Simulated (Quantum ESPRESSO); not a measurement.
Runs of Quantum ESPRESSO 7.5 on GdO. The structure is hexagonal, space group P-6m2 (No. 187). Conventional cell: a = 3.113 Å, b = 3.113 Å, c = 3.038 Å, α = 90.00°, β = 90.00°, γ = 120.00°. Gd (site symmetry -6m2) is surrounded by 6 O at 2.35 Å. Around O (site symmetry -6m2) lie 6 Gd at 2.35 Å. The cell comes from a database or a generator and needn't be the stable form of this composition.

| U | gap on the mesh (eV) | pressure (GPa) | moment (μB) | largest force (eV/Å) |
| --- | --- | --- | --- | --- |
| Gd f U = 3 eV | 0.25 | 27.5 | 0.00 | 0.05 |
| Gd f U = 4 eV | 0.27 | 28.0 | 0.00 | 0.05 |
| Gd f U = 2 eV | 0.22 | (a) | 0.00 | 0.05 |
| Gd f U = 6 eV | 0.25 | 29.3 | 0.00 | 0.05 |
| Gd f U = 5 eV | 0.26 | 28.4 | 0.00 | 0.06 |
| Gd f U = 8 eV | 0.23 | 30.3 | 0.00 | 0.05 |

Alike in all rows: task single point; level PBEsol+U; potentials or basis SSSP 1.3 efficiency PBE; spin collinear, antiferromagnetic start; cell as given; k mesh 5 × 5 × 5; cutoff (eV) 748; smearing gaussian 0.05 eV; the mesh is coarse, so values aren't converged.

Q: Fill in the values left out.

A: (a) 26.2.

Caveats: all runs use coarse meshes; the potentials were made for another functional, which shifts forces and pressure; spin-orbit coupling is left out, which moves the levels of the heavy elements; an odd mesh through Γ misses points on the zone boundary, where band edges often lie; the pressure on the cell as given is tens of GPa (some runs).

A k mesh can miss the band edges, and the runs leave out spin-orbit coupling on Gd.

Run times: 6 timed runs behind this (PBEsol+U single point; inputs of 4 atoms) needed 1.7 to 3.6 min of wall time each (median 2 min), on 2 MPI ranks of Arm Neoverse V2. Launch command of the longest: `OMP_NUM_THREADS=1 mpirun -n 2 pw.x -nk 2 -in pw.in > pw.out`. The hosts were shared, so the times are rough.
